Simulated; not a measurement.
The calculation used DFT PBE, scalar-relativistic, plane waves, PAW. All cells share a 420 eV cutoff and Γ-centred k meshes spaced at most about 0.3 Å⁻¹ (about 0.25 or finer for metals, 2π included). No spin polarisation.

Each guess is relaxed in cell and atoms at zero pressure, on a coarse mesh first where it starts far from rest and then on a converged one. The steps can't lower the symmetry of the start, but it can rise. Energies are static (0 K, no zero-point motion).

Two unrelaxed guesses for CdBi3O:

A.

```
CELL_PARAMETERS angstrom
4.71550 0.00000 0.00000
0.00000 4.71550 0.00000
0.00000 0.00000 4.71550
ATOMIC_POSITIONS crystal
Cd 0.50000 0.50000 0.50000
Bi 0.50000 0.50000 0.00000
Bi 0.00000 0.50000 0.50000
Bi 0.50000 0.00000 0.50000
O 0.00000 0.00000 0.00000
```

B.

```
CELL_PARAMETERS angstrom
3.39636 1.96089 2.80221
-3.39636 1.96089 2.80221
0.00000 -3.92178 2.80221
ATOMIC_POSITIONS crystal
Cd 0.00000 0.00000 0.00000
Bi 0.00000 0.50000 0.50000
Bi 0.50000 0.00000 0.50000
Bi 0.50000 0.50000 0.00000
O 0.50000 0.50000 0.50000
```

Task: Where do they end, and which end is lower?

Result: B ends lower, by 1.18 eV/atom. A: Pm-3m at 21.0 Å³/atom → Pm-3m (antiperovskite type) at 35.6 Å³/atom; B: R-3m at 22.4 Å³/atom → R-3m at 26.1 Å³/atom. Counting Bi or Cd atoms around O (for each partner element, those within 1.25 times its shortest distance or 1.15 times the sum of covalent radii, where it is the nearest in units of that sum or under 1.3; the shortest distance is added where it is long for a bond), the end of A has O 12 from 4.0 Å and the end of B has O 6 from 2.6 Å. End of A. Conventional cell: a = 5.627 Å. Cd is surrounded by 6 Bi at 2.81 Å; Bi has 2 Cd at 2.81 Å, 4 O at 3.98 Å and 8 Bi at 3.98 Å; O is surrounded by 12 Bi at 3.98 Å (long contacts). End of B. Conventional cell: a = 6.714 Å, c = 10.042 Å. Cd is surrounded by 6 Bi at 3.36 Å; Bi has 2 O at 2.56 Å, 4 Bi at 3.36 Å and 2 Cd at 3.36 Å; O has 6 Bi at 2.56 Å.

Ends held by symmetry can be saddle points. Neither end is the lowest form computed: that has space group P4/mmm (No. 123) and lies 33 meV/atom below the better end. These runs have no spin–orbit coupling, which can matter for Bi. Some candidate types were left out of the draw beforehand, so a known form may be missing.
